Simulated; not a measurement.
**Polymorphs and borrowed structures of CuAgI₂**

CuAgI₂ was placed in 7 structures, borrowed from other compounds or built from prototypes, and relaxed with PBEsol and then r2SCAN+rVV10, symmetry kept. Energies are static, from a final single point; gaps are the least over its mesh and special points. Computed values alone, no measurements; non-magnetic cells, some hypothetical.

```
                start   ends in  volume (Å³/atom)  energy, r2SCAN+rVV10 (meV/atom)  gap, r2SCAN+rVV10 (eV)    shaken (PBEsol)
LiGaO2 type (No. 166)      R-3m             25.30                               99                    0.34       falls 62 meV
GaCuS2 type (No. 122)     I-42d             30.34                                0                    1.45  returns (8 atoms)
RbScO2 type (No. 194)  P6_3/mmc             25.94                              203                    0.39      falls 214 meV
MgZrN2 type (No. 141)  I4_1/amd             25.54                              104                    0.28         not tested
ZnSiP2 type (No. 122)     I-42d             30.34                                0                    1.45  returns (8 atoms)
AlCuO2 type (No. 166)      R-3m             30.29                              208                    0.63         not tested
LiScO2 type (No. 141)  I4_1/amd             25.52                              104                    0.28       falls 98 meV
```
Energies count from the lowest cell; the last column tells what a randomly displaced small cell does when relaxed without symmetry, which tests only the distortions that fit it.

Of the symmetric cells the lowest is the one started from ZnSiP2 type (No. 122), which ends in I-42d (No. 122), 99 meV an atom below the next (LiGaO2 type (No. 166)). Other structures, not tried here, could lie lower.

The start from GaCuS2 type (No. 122) relaxes into the same structure as ZnSiP2 type (No. 122). The start from LiScO2 type (No. 141) relaxes into the same structure as MgZrN2 type (No. 141). The cells shaken are PBEsol's, whose volumes can differ from those tabled by ten per cent. The falls are PBEsol's, in meV an atom on the shaken cell's own mesh; a cell that falls isn't a minimum, and its place in the table may change once it distorts.

The cells in order of energy (the first three):
- ZnSiP2 type (No. 122): I-42d, 30.34 Å³ an atom. Cu has 4 I at 2.59 Å; Ag has 4 I at 2.82 Å; I has 2 Cu at 2.59 Å and 2 Ag at 2.82 Å.
- LiGaO2 type (No. 166): R-3m, 25.30 Å³ an atom. Around Cu lie 6 I at 2.86 Å; around Ag lie 6 I at 3.02 Å; around I lie 3 Cu at 2.86 Å and 3 Ag at 3.02 Å.
- MgZrN2 type (No. 141): I4_1/amd, 25.54 Å³ an atom. Cu has 6 I at 2.71–2.98 Å; Ag has 6 I at 2.98–3.06 Å; I has 3 Cu at 2.71–2.98 Å and 3 Ag at 2.98–3.06 Å.

The lowest symmetric cell:
```yaml
crystal:
  lattice:
    - [-3.15589, 3.15589, 6.09205]
    - [3.15589, -3.15589, 6.09205]
    - [3.15589, 3.15589, -6.09205]
  atoms:
    - { symbol: Cu, position: [0.00000, 0.00000, 0.00000] }
    - { symbol: Cu, position: [0.75000, 0.25000, 0.50000] }
    - { symbol: Ag, position: [0.50000, 0.50000, 0.00000] }
    - { symbol: Ag, position: [0.25000, 0.75000, 0.50000] }
    - { symbol: I, position: [0.37500, 0.34399, 0.46899] }
    - { symbol: I, position: [0.87500, 0.90601, 0.53101] }
    - { symbol: I, position: [0.65601, 0.12500, 0.03101] }
    - { symbol: I, position: [0.09399, 0.62500, 0.96899] }
```

No spin-orbit coupling is included; it can move band edges with weight on the heavy atoms by tenths of an eV.

Wall times with 4 to 8 atoms in the input: r2SCAN+rVV10 single point (7 runs), 16 s to 1.7 min each; PBEsol relaxation (12 runs), 25 s to 19 min each; r2SCAN+rVV10 relaxation (7 runs), 40 s to 6.9 min each. They ran on 2 to 4 threads of various Arm Neoverse and Intel Xeon processors. Launch command of the longest: `dft run input.yaml --threads 2 --pin off --max-ram 2211MiB --backend cpu --events-out ev --progress --plain --runs-dir out`. This isn't a like-for-like benchmark. The hosts were shared, so the times are rough. The program was a development build.
